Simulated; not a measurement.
# Hf₄Si polymorphs, one row open

Computed with DFT PBE, scalar-relativistic, plane waves, PAW. All cells share a 420 eV cutoff and Γ-centred k meshes spaced about 0.3 Å⁻¹ or finer (0.25 for metals, 2π included). No spin polarisation.

These are static total energies at zero pressure. Rows are sorted by volume; energies count from the lowest form computed. Coordination counts Hf atoms around Si (those within 1.25 times the shortest such distance or 1.15 times the sum of covalent radii, 1.27 where that leaves under three; a plus sign parts nearer from farther groups).

```csv
row,form,source,atoms,coordination,V (Å³/atom),gap on mesh (eV),ΔE (meV/atom)
1,I4/m,invented,5,Si 12,20.4,0,72
2,I4/mmm,invented,5,Si 8+2,20.4,0,18
3,P-3m1,invented,5,Si 6,21.0,0,135
4,R-3m,invented,5,Si 6,21.1,0,?
5,P4/nbm,invented,10,Si 8,21.6,0,0
```

The cell of row 4:

```cif
data_structure
_symmetry_space_group_name_H-M 'R-3m:H'
_symmetry_Int_Tables_number 166
_cell_length_a 3.1943
_cell_length_b 3.1943
_cell_length_c 35.7599
_cell_angle_alpha 90.000
_cell_angle_beta 90.000
_cell_angle_gamma 120.000
_cell_volume 316.00
loop_
_atom_site_label
_atom_site_type_symbol
_atom_site_symmetry_multiplicity
_atom_site_Wyckoff_symbol
_atom_site_fract_x
_atom_site_fract_y
_atom_site_fract_z
_atom_site_occupancy
Hf1 Hf 6 c 0.66667 0.33333 0.72671 1
Hf2 Hf 6 c 0.00000 0.00000 0.79613 1
Si1 Si 3 a 0.00000 0.00000 0.00000 1
```

Problem. Estimate the missing energy, and say where the row ranks.

Solution. 155 meV/atom, which puts it above row 3, the highest in the table. Counting Hf atoms around Si, row 4 has Si 6 and the lowest form (row 5) has Si 8.

An observed structure of this formula, if there is one, may be missing.

For metals, differences of a few meV/atom aren't resolved. Spin–orbit coupling, which can matter for Hf, is left out. Cells relaxed within their symmetry can be saddle points. Some types were kept out of the candidates beforehand, so the set may lack a known form.

Silicon's surroundings separate the forms better than packing density does: the lowest-energy form has the largest volume, and the two with six Hf neighbours around Si lie highest. In the R-3m cell the atoms form close-packed layers, one in five of them pure Si. Each Si therefore has six Si neighbours in its own plane at 3.1943 Å, far beyond a normal Si–Si single bond. These contacts take the place of Hf–Si ones, so the structure probably loses Hf d–Si p bonding without gaining much between the Si atoms.

More Hf neighbours do not always help, however. The form with Si 12 lies above those with Si 8+2 and Si 8, which suggests that a small Si atom gains more from fewer, closer Hf neighbours than from a roomy twelve-fold site. Nor does the count explain why R-3m lies above P-3m1, since both have Si 6; stacking may matter there. The ranking leaves open whether even the lowest form would survive against separation into Hf and Hf₂Si.

Wall times, where recorded: PBE cell relaxation (10 runs, 5 to 10 atoms), 8.6 s to 1.7 min each on one thread; PBE phonon run, 11 min on 3 threads. They ran on AMD EPYC 9R45 (Zen 5). Launch command of the longest: `dft run input.yaml --threads 3 --pin off --max-ram 7680MiB --backend cpu --events-out ev --progress --plain --runs-dir out`. The times give a sense of scale, and aren't a controlled comparison. The hosts were shared with other jobs. The program was a development build.
